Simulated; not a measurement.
# YGe2Ru2: a short molecular-dynamics run

What does YGe2Ru2 do over 30 steps of 1.5 fs at constant energy, with velocities drawn for 100 K? The cell is an amorphous cell of 5 atoms, taken as it stands, without a relaxation.

All numbers below are computed with an electronic-structure code (DFT LDA, plane waves, PAW, scalar-relativistic, no spin polarisation).

### Step 1. The system as given

The cell holds 5 atoms (Ge2Ru2Y): a = 4.636 Å, b = 4.473 Å, c = 4.992 Å, α = 83.73°, β = 82.32°, γ = 109.17°.

Coordinates:

```cif
data_structure
_symmetry_space_group_name_H-M 'P 1'
_symmetry_Int_Tables_number 1
_cell_length_a 4.6355
_cell_length_b 4.4730
_cell_length_c 4.9919
_cell_angle_alpha 83.726
_cell_angle_beta 82.315
_cell_angle_gamma 109.169
_cell_volume 95.58
loop_
_atom_site_label
_atom_site_type_symbol
_atom_site_fract_x
_atom_site_fract_y
_atom_site_fract_z
_atom_site_occupancy
Y1 Y 0.29737 0.96317 0.91442 1
Ru1 Ru 0.89047 0.09378 0.56169 1
Ru2 Ru 0.88293 0.30625 0.04709 1
Ge1 Ge 0.18671 0.68385 0.45521 1
Ge2 Ge 0.68565 0.70468 0.24906 1
```

### Step 2. Molecular dynamics

input.yaml reads:

```yaml
crystal:
  lattice:
    - [4.495948, -1.056749, 0.397354]
    - [-0.484195, 4.443777, 0.162546]
    - [0.344822, 0.405184, 4.963495]
  atoms:
    - { symbol: "Y", position: [0.297371, 0.963173, 0.914416] }
    - { symbol: Ru, position: [0.890471, 0.093778, 0.561687] }
    - { symbol: Ru, position: [0.882928, 0.306253, 0.047085] }
    - { symbol: Ge, position: [0.186715, 0.683852, 0.455212] }
    - { symbol: Ge, position: [0.685649, 0.70468, 0.249064] }
kpoints:
  mp_grid: { grid: [4, 4, 3] }
magnetization:
  spin_polarized: false
scf:
  occupations: { method: gaussian, width: 0.1 }
hamiltonian:
  pseudopotentials: { kind: paw }
  xc: lda
basis:
  ecutwfc: 420
md:
  timestep: 1.5
  n_steps: 30
  ensemble: nve
  temperature: 100.0
  initial_velocities: maxwell_boltzmann
  seed: 600069
```

On the command line:

```sh
dft run input.yaml --threads 2 --pin off --max-ram 2560MiB --backend cpu --events-out ev --progress --plain --runs-dir out
```

What does the calculation give? Wanted: temperature, first and last step; temperature, second half; potential energy, second half; largest change of the total energy; mean square displacement, second half; bonds among non-metal atoms formed or broken.

As calculated:

| quantity | value |
| --- | --- |
| length | 30 steps of 1.5 fs |
| temperature, first and last step | 100 and 1617 K |
| temperature, second half | mean 1171 K, from 690 to 1617 K |
| potential energy, second half | -111 meV/atom from the start |
| largest change of the total energy | 0.05 meV/atom |
| mean square displacement, second half | Ge 0.024, Y 0.016, Ru 0.004 Å² |
| bonds among non-metal atoms formed or broken | 0 |

**Reading.** The temperature starts at 100 K and averages 1171 K in the second half, where it still rises, from 690 to 1617 K; the start was no minimum (force components up to 2.0 eV/Å), and the potential energy that it sheds (111 meV/atom) turns into motion. The total energy strays from its start by at most 0.05 meV/atom, under 0.1 % of the mean kinetic energy, which is good for a step of 1.5 fs. Over the second half Ge atoms stand 0.2 Å (root mean square) from where they began, and the farthest move is 0.3 Å. 45 fs on 5 atoms is far too short and small for converged averages.

Timing: the run behind this (5 atoms in its input) took 65 s of wall time on 2 threads of Arm Neoverse V2. The host was shared, so the time is rough. The program was a development build.
